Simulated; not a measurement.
A relaxed cell of KHg₃Pd is given with its symmetry left out. The cell was found from a structure generator's guess, not taken from experiment.

Level of theory: DFT PBE, scalar-relativistic, plane waves, PAW. Cutoff 420 eV, Γ-centred mesh, Gaussian smearing, no spin polarisation.

The sheet is periodic along a and b; c holds vacuum.

```yaml
crystal:
  periodic: [true, true, false]
  lattice:
    - [5.75077, 0.00000, 0.00000]
    - [-2.87538, 4.98031, 0.00000]
    - [0.00000, 0.00000, 29.44295]
  atoms:
    - { symbol: K, position: [0.00000, 0.00000, 0.33835] }
    - { symbol: Hg, position: [0.50000, 0.00000, 0.24115] }
    - { symbol: Hg, position: [0.00000, 0.50000, 0.24115] }
    - { symbol: Hg, position: [0.50000, 0.50000, 0.24115] }
    - { symbol: Pd, position: [0.00000, 0.00000, 0.23859] }
```

Formation energies are uncorrected and refer to the elements' standard structures at the same level. The references include crystalline Hg.

Question: What layer group does it have?

Answer: p6mm (No. 77). In-plane cell: a = 5.751 Å, b = 5.751 Å, γ = 120.0°, thickness 2.94 Å between the outermost nuclei. K at height 2.94 Å has 1 Pd at 2.94 Å; Hg at height 0.08 Å has 4 Hg at 2.88 Å and 2 Pd at 2.88 Å; Pd at height 0.00 Å has 6 Hg at 2.88 Å and 1 K at 2.94 Å.

Question: What is its formation energy per atom?

Answer: +0.04 eV/atom. A positive value: parting into the elements would lower its energy.

Question: Is it a metal?

Answer: Yes, bands cross the Fermi level on the 12×12×1 mesh.

The last run used a 12×12×1 mesh for its 5-atom cell and Gaussian smearing of 0.10 eV. These runs have no spin–orbit coupling, which can matter for Hg. The cell is a metal run without spin; a magnetic state may lie lower. A structure relaxed within its symmetry needn't be a true minimum.

Wall times with 5 atoms in the input, where recorded: PBE single point (2 runs), 14 to 52 s each; PBE cell relaxation (3 runs), 60 s to 7.4 min each. They ran on one thread of Arm Neoverse V2. Launch command: `dft run input.yaml --threads 1 --pin off --max-ram 2560MiB --backend cpu --events-out ev --progress --plain --runs-dir out`. This isn't a like-for-like benchmark. The hosts were shared, and the program was a development build.
